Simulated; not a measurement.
# GeS: the cost of one run

Computed with an electronic-structure code (DFT PBE, scalar-relativistic, plane waves, PAW, unless a step's input says otherwise).

## 1. The starting structure

The structure is orthorhombic, space group Cmcm (No. 63). The conventional cell has a = 3.868 Å, b = 11.058 Å, c = 3.862 Å, α = 90.00°, β = 90.00°, γ = 90.00°. Around Ge (site symmetry m2m) lie 1 S at 2.35 Å. S (site symmetry m2m) has 1 Ge at 2.35 Å as nearest neighbours.

Structure file:

```
Ge S
1.0
     1.93412   -5.52900    0.00000
     1.93412    5.52900    0.00000
     0.00000    0.00000    3.86175
Ge S
2 2
Cartesian
  1.9341 -3.9997 0.9654
  1.9341 3.9997 2.8963
  1.9341 -1.6487 0.9654
  1.9341 1.6487 2.8963
```

The structure comes from the Materials Project (structure only).

## 2. A change within the space group

The change: strain xx, yy, zz, yz, xz, xy = +5.8, +4.9, -0.6, +0.0, +0.0, +0.0 %; atoms moved by 0.15 Å root mean square, at most 0.17 Å.

File input.yaml:

```yaml
crystal:
  lattice:
    - [2.0468780889, -5.8004163273, 0.0]
    - [2.0468780889, 5.8004163273, 0.0]
    - [0.0, 0.0, 3.837383063]
  atoms:
    - { symbol: Ge, position: [0.8497225884, 0.1502774116, 0.25] }
    - { symbol: Ge, position: [0.1502774116, 0.8497225884, 0.75] }
    - { symbol: S, position: [0.664081888, 0.335918112, 0.25] }
    - { symbol: S, position: [0.335918112, 0.664081888, 0.75] }
basis:
  ecutwfc: 420
kpoints:
  mp_grid: { grid: [10, 10, 10] }
hamiltonian:
  xc: pbe
scf:
  occupations: { method: gaussian, width: 0.02 }
output:
  forces: true
  stress: true
  eigenvalues: true
```

What time and memory should one allow on 1 thread of an Arm CPU, shared host?

About 24 s, with a peak of 0.57 GiB.
